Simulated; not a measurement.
Theory: DFT PBE, scalar-relativistic, plane waves, PAW. Settings: cutoff 420 eV, Γ-centred meshes spaced at most about 0.3 Å⁻¹ (2π included), Gaussian smearing. No spin polarisation.

Each guess is relaxed in cell and atoms at zero pressure, on a coarse mesh first where it starts far from rest and then on a converged one. The steps can't lower the symmetry of the start, but it can rise. Energies are static (0 K, no zero-point motion).

Two unrelaxed guesses for ScAgC₄N₄:

Guess 1.

```xyz
10
Lattice="3.7561 -4.0312 0.0000 3.7561 4.0312 0.0000 0.0000 0.0000 7.5123" Properties=species:S:1:pos:R:3 pbc="T T T"
Sc    0.0000    0.0000    0.0000
Ag    3.7561    0.0000    3.7561
C     6.0826    0.0000    6.0826
C     1.4297    0.0000    1.4297
C     6.0826    0.0000    1.4297
C     1.4297    0.0000    6.0826
N     5.2552    0.0000    5.2552
N     2.2571    0.0000    2.2571
N     5.2552    0.0000    2.2571
N     2.2571    0.0000    5.2552
```

Guess 2.

```xyz
10
Lattice="6.1338 0.0000 0.0000 0.0000 6.1338 0.0000 0.0000 0.0000 6.1338" Properties=species:S:1:pos:R:3 pbc="T T T"
Sc    3.0669    3.0669    3.0669
Ag    0.0000    0.0000    0.0000
C     1.1674    1.1674    1.1674
C     1.1674    4.9664    4.9664
C     4.9664    1.1674    4.9664
C     4.9664    4.9664    1.1674
N     1.8429    1.8429    1.8429
N     1.8429    4.2909    4.2909
N     4.2909    1.8429    4.2909
N     4.2909    4.2909    1.8429
```

Question: Where do they end, and which end is lower?

Answer: Guess 2 ends lower, by 0.33 eV/atom. Guess 1: Cmmm at 22.7 Å³/atom → Cmmm at 25.3 Å³/atom; Guess 2: P-43m at 23.1 Å³/atom → P-43m at 24.4 Å³/atom. The shortest distance is 1.17 Å (C–N) in the end of guess 1 and 1.18 Å (C–N) in the end of guess 2. End of guess 1. Conventional cell: a = 7.665 Å, b = 8.362 Å, c = 7.909 Å. Sc is surrounded by 4 C at 2.25 Å; around Ag lie 4 N at 2.34 Å; around C lie 1 N at 1.17 Å and 1 Sc at 2.25 Å; N has 1 C at 1.17 Å and 1 Ag at 2.34 Å. End of guess 2. Conventional cell: a = 6.252 Å. Sc has 4 N at 2.08 Å; around Ag lie 4 C at 2.16 Å; around C lie 1 N at 1.18 Å and 1 Ag at 2.16 Å; around N lie 1 C at 1.18 Å and 1 Sc at 2.08 Å.

Ends held by symmetry can be saddle points. Even the lowest of the cells shown lies +0.11 eV/atom against the elements. Weakly bound directions are ill-defined at this level, which has no dispersion term (Cmmm), and this can change margins and order among such cells. Some types were kept out of the candidates beforehand, so the set may lack a known form.
